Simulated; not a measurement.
Relaxation: VO2

Launch command:

```bash
dft run input.yaml --threads 2 --pin off --max-ram 4096MiB --backend cpu --events-out ev --progress --plain --runs-dir out
```

Input:

```yaml
crystal:
  lattice:
    - [4.63462853, 0.0, 0.0]
    - [0.0, 4.63462853, 0.0]
    - [0.0, 0.0, 3.04658083]
  atoms:
    - { symbol: V, position: [0.0, 0.0, 0.0], spin: 1.0 }
    - { symbol: V, position: [0.5, 0.5, 0.5], spin: 1.0 }
    - { symbol: O, position: [0.304, 0.304, 0.0] }
    - { symbol: O, position: [0.696, 0.696, 0.0] }
    - { symbol: O, position: [0.804, 0.196, 0.5] }
    - { symbol: O, position: [0.196, 0.804, 0.5] }
kpoints:
  mp_grid: { grid: [5, 5, 8], shift: [0, 0, 0] }
magnetization:
  spin_polarized: true
scf:
  occupations: { method: fermi_dirac }
  lower_state_search: "off"
hamiltonian:
  pseudopotentials: { kind: paw }
  xc: r2scan
basis:
  ecutwfc: 500
  fft_grid_basis: typed
relax:
  max_steps: 40
  cell: { p_target: 20.0 }
output:
  forces: true
  stress: true
  eigenvalues: true
  bader: true
  populations: true
  elf: true
  write_potential: true
  volumetric_format: npy
  dos:
    e_range: [-12, 8]
    de: 0.05
    projected: { site_lists: { O: [O], V: [V] } }
checkpoint:
  read: saved_state
```

Origin of the cell: a known structure type with other elements, at an estimated volume, so it need not be a known compound.

The smearing width isn't typed, so it takes its default of 0.1 eV.

The saved state is a converged single point of the same cell, with its larger moments on V1 up, V2 up.

Steps («new basis» is an SCF on plane waves selected anew at the same cell):

| step | ΔH (meV/atom) | max force component (eV/Å) | P (GPa) | volume (Å³) | SCF iterations | step was |
| --- | --- | --- | --- | --- | --- | --- |
| 1 | 0.0 | 0.019 | -22.45 | 65.44 | 14 | accepted |
| 2 | -274.3 | 0.067 | 8.23 | 56.52 | 16 | accepted |
| 3 | -294.6 | 0.054 | 28.47 | 53.27 | 11 | accepted |
| 4 | -299.8 | 0.015 | 20.13 | 54.49 | 9 | accepted |
| 5 | -299.8 | 0.001 | 20.01 | 54.51 | 5 | accepted |
| 6 | -298.1 | 0.001 | 20.08 | 54.51 | 11 | new basis |
| 7 | -298.1 | 0.000 | 20.00 | 54.52 | 5 | accepted |
| 8 | -298.1 | 0.000 | 20.00 | 54.52 | 6 | new basis |

The starting structure.

Space group P4_2/mnm (No. 136); the run's cell has a = 4.635 Å, b = 4.635 Å, c = 3.047 Å, α = 90.00°, β = 90.00°, γ = 90.00°. Shortest distances: O–V 1.99 Å, O–O 2.57 Å, V–V 3.05 Å.

After:

Space group P4_2/mnm (No. 136); the run's cell has a = 4.432 Å, b = 4.432 Å, c = 2.776 Å, α = 90.00°, β = 90.00°, γ = 90.00°. Shortest distances: O–V 1.87 Å, O–O 2.53 Å, V–V 2.78 Å.

```xyz
6
Lattice="4.4318 0.0000 0.0000 0.0000 4.4318 0.0000 0.0000 0.0000 2.7760" Properties=species:S:1:pos:R:3 pbc="T T T"
V     0.0000    0.0000    0.0000
V     2.2159    2.2159    1.3880
O     1.3202    1.3202    0.0000
O     3.1116    3.1116    0.0000
O     3.5361    0.8957    1.3880
O     0.8957    3.5361    1.3880
```

```yaml
Enthalpy_lowered_by: 298.1 meV/atom
Volume_change: -16.68 %
Final_pressure: 20.00 GPa
Relaxation_steps_listed: 8
Gap_on_the_mesh: none (metal)
Site_moments_at_the_end_small_spheres_which_read_low: V1 +0.8, V2 +0.8 μB
Total_moment: 2.00 μB
```

Caveats: the magnetic state was chosen at the start cell and may not be the lowest after relaxing; the relaxation held the start's symmetry, so the end may be a saddle point.

Time: 2.3 min on 2 threads of Arm Neoverse V1, on a shared host, peak memory 0.58 GiB, from a saved density.
